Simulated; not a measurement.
input.yaml

```yaml
crystal:
  lattice:
    - [0.0, 2.0090645739, 2.0090645739]
    - [2.0090645739, 0.0, 2.0090645739]
    - [2.0090645739, 2.0090645739, 0.0]
  atoms:
    - { symbol: W, position: [0.0, 0.0, 0.0] }
hamiltonian:
  xc: r2scan
  pseudopotentials:
    kind: paw
    paw:
      W: "pseudopotentials/W.paw"
basis:
  ecutwfc: 500
  fft_grid_basis: typed
kpoints:
  mp_grid: { grid: [22, 22, 22], shift: [0, 0, 0] }
magnetization:
  spin_polarized: false
scf:
  occupations: { method: fermi_dirac, width: 0.1 }
```

Terminal output

```
Engine: dft, x86_64-unknown-linux-gnu
Pseudopotentials: kind: paw
Pseudopotential: W, paw, valence charge 14, recommended cutoff 500 eV (meta_gga) 
Functional definition: r2SCAN
  parameter k0 = 0.174
  parameter k1 = 0.065
  parameter a1 = 4.9479
  exchange = r2scan_x(k0 = k0, k1 = k1, a1 = a1)
  correlation = r2scan_c
Crystal: 1 atoms, lattice volume = 16.219 Å³
Basis set: ecut = 500 eV, 411 PW (Γ), exchange–correlation on 96×96×96 points (64 copies of the dense FFT grid, shifted against one another)
Bands: 11, of which v1, the nominal top of the filled ones, is band 7 counted from 1 (6 counted from 0)
Symmetry: 48 space group operations
Space group: Fm-3m (ITA 225), of the structure as read, at distance tolerance 2.5e-5 Å
k-points: 328 of 10648
Non-local potential: W, projectors of the file, l = 0: 3, l = 1: 2, l = 2: 2, l = 3: 1
PAW form: soft (Blöchl's): semilocal exchange-correlation on the pseudo side does not see the compensation charge
PAW frozen core: W, regenerated for the run's functional (the file was generated under x = pbe(κ = 0.804, μ = 0.2195149727645171), c = pbe(β = 0.06672455060314922))
PAW one-centre angular grid: W, 590 points (default); XC on 160 Gauss nodes
Initial density: superposition of atomic densities (neutral atoms: chi_scale 0, normalization atom), corrected by the library's trained network
Initial wavefunctions: pseudopotential atomic-orbital guess
Functional: x = r2scan, c = r2scan; τ floored in thin density (d = 2e-4 eV/Å³)
SCF iter   1: F=—  HF=-10396.746987 eV  |F-HF|=—  |Δ(HF+E_count)|=         —  Δρ=6.44e-3  dr2=3.70e-3  dr2_τ=4.39e-2  ethr=1.77e-3  ⟨swp⟩=5.0  Hψ=21250  notcnv=0
SCF iter   2: F=—  HF=-10396.759178 eV  |F-HF|=—  |Δ(HF+E_count)|=   1.22e-2  Δρ=2.92e-3  dr2=3.56e-4  dr2_τ=9.67e-5  ethr=2.64e-5  ⟨swp⟩=2.3  Hψ=7905  notcnv=0
SCF iter   3: F=—  HF=-10396.759554 eV  |F-HF|=—  |Δ(HF+E_count)|=   3.76e-4  Δρ=1.11e-3  dr2=5.22e-5  dr2_τ=1.42e-5  ethr=2.54e-6  ⟨swp⟩=2.4  Hψ=4563  notcnv=0
SCF iter   4: F=—  HF=-10396.759609 eV  |F-HF|=—  |Δ(HF+E_count)|=   5.49e-5  Δρ=4.89e-5  dr2=2.10e-7  dr2_τ=2.96e-8  ethr=3.73e-7  ⟨swp⟩=2.7  Hψ=5604  notcnv=0
iter 5 did not close the SCF: its close was put off for the readings that it lacked (scf_convergence_deferred on its scf_iter line)
SCF iter   5: F=-10396.759609 eV  HF=-10396.759609 eV  |F-HF|=2.86e-9  |Δ(HF+E_count)|=   1.22e-7  Δρ=6.76e-6  dr2=2.47e-9  dr2_τ=1.23e-9  ethr=1.50e-9  ⟨swp⟩=2.1  Hψ=5472  notcnv=0
SCF iter   6: F=-10396.759609 eV  HF=-10396.759609 eV  |F-HF|=7.28e-12  |Δ(HF+E_count)|=   3.51e-9  Δρ=3.19e-7  dr2=1.37e-11  dr2_τ=5.91e-12  ethr=1.77e-11  ⟨swp⟩=1.0  Hψ=10646  notcnv=0
SCF 1 converged in 6 iterations: F = -10396.759609 eV  dr2 = 1.37e-11
SCF converged after 6 iterations
Free energy (F): -10396.759609 eV
Harris-Foulkes:  -10396.759609 eV  (|F-HF|=7.28e-12)
Internal energy: -10396.721911 eV  (E = F + TS)
E sigma→0 (E₀):  -10396.740760 eV
Entropy (-TS):   -0.037698 eV (-37.698 meV/atom)
Fermi energy:    21.446583 eV
--- Per-component energies (eV) ---
  E_band       = -102.397731
  E_kinetic    = 450.263862
  E_local      = -616.709641  (includes V_loc(G=0)·N_el)
  E_nonlocal   = 1.462439
  E_hartree    = 220.884367
  E_xc         = -248.671380
  E_vxc        = -259.470836  (∫ρ·V_xc dr)
  E_paw        = -8593.161941  (= ΣΔE_a)
  E_vpaw       = -133.165891  (= ΣTr[D̂ρ^β])
  E_aug_tail   = -0.000048  (compensation charges beyond the density's cutoff)
  E_vtau       = 13.453737  (kinetic-family band-sum trace: ∫τ·v_τ [+ j·A + Jᵃ·Aᵃ] dr)
  E_ewald      = -1610.201621
  E_core_change = -0.587949  (= ΣΔE_core)
  E_smearing   = -0.037698  (= −TS)
  E_closure    = 0.000000  (closes the sum)
  Σ components = -10396.759609   (vs F -10396.759609, Δ=0.00e0)
```

Launched by

```sh
dft run input.yaml --threads 1 --pin off --max-ram 3584MiB --backend cpu --events-out ev --progress --plain --runs-dir out
```

On 1 thread of Intel(R) Xeon(R) Platinum 8259CL CPU @ 2.50GHz (Skylake/Cascade Lake) (shared host) this took about 8.9 s of wall time and 8.9 s of CPU time.
